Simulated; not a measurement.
Computed with an electronic-structure code, DFT PBE, scalar-relativistic, plane waves, PAW. Settings: cutoff 420 eV, Γ-centred meshes spaced at most about 0.3 Å⁻¹, and about 0.25 Å⁻¹ or finer for metals (2π included), Gaussian smearing. No spin polarisation.

Temperature and zero-point effects are left out.

Compare these two cells of B3C2, each relaxed at this level.

1.

```
B C
1.0
     3.47862   -1.39534    0.00000
     3.47862    1.39534    0.00000
    -0.13263    0.00000    3.80554
B C
3 2
Cartesian
  0.5412 0.0000 0.3569
  3.3228 0.0000 1.9915
  4.8074 0.0000 1.0644
  2.1717 0.0000 0.7808
  3.2383 0.0000 3.5580
```

2.

```
B C
1.0
    -1.36197    1.36197    9.60662
     1.36197   -1.36197    9.60662
     1.36197    1.36197   -9.60662
B C
6 4
Direct
  0.59313 0.59313 0.00000
  0.40687 0.40687 0.00000
  0.00000 0.00000 0.00000
  0.81574 0.81574 0.00000
  0.18426 0.18426 0.00000
  0.25000 0.75000 0.50000
  0.64643 0.14643 0.50000
  0.45106 0.95106 0.50000
  0.04894 0.54894 0.50000
  0.85357 0.35357 0.50000
```

Question: Which would you expect to be lower, and how large is the difference?

Answer: Cell 2 is lower, by 128 meV/atom. Cell 1 has space group Cm (No. 8), 7.4 Å³/atom and no gap on its mesh; cell 2 has B and C ordered on diamond sites, space group I-4m2 (No. 119), 7.1 Å³/atom and no gap. Counting C atoms around B (those within 1.25 times the shortest such distance or 1.15 times the sum of covalent radii, 1.27 where that leaves under three; a plus sign parts nearer from farther groups; the shortest distance is added where it exceeds 1.18 times the sum of covalent radii; a slash parts the counts of unlike sites), cell 1 has B 2/2+1/3 and cell 2 has B 2/4/8 from 2.8 Å. Cell 1 holds B–B chains (shortest 1.75 Å) and C–C pairs (shortest 1.58 Å); cell 2 holds B–B nets (shortest 1.86 Å). The denser one is the lower, and pressure would at first widen the difference. Even the lower one lies +0.49 eV/atom against the reference forms of the elements (uncorrected), so neither is stable at this level. In cell 1, B on its first site is surrounded by 3 C at 1.65–1.68 Å and 2 B at 1.75 Å; around B on its second site lie 1 C at 1.57 Å, 1 C at 1.67 Å and 1 B at 1.75 Å; C on its first site is surrounded by 1 C at 1.58 Å and 4 B at 1.65–1.68 Å; 2 more sites not described. In cell 2, B on a site of symmetry 2mm has 2 C at 1.60 Å and 2 C at 1.70 Å; B on a site of symmetry -4m2 has 4 C at 1.66 Å; C on its first site is surrounded by 2 B at 1.54 Å and 2 B at 1.70 Å; 3 more sites not described. Both come from invented guesses. The lowest form computed isn't among them: it has space group R-3m (No. 166), 9.4 Å³/atom and lies 297 meV/atom below the best shown.

In Cm an odd number of electrons in the primitive cell allows no gap without spin; a larger cell or a magnetic state could open one. Cells relaxed within their symmetry can be saddle points. Some candidate types were left out of the draw beforehand, so a known form may be missing.
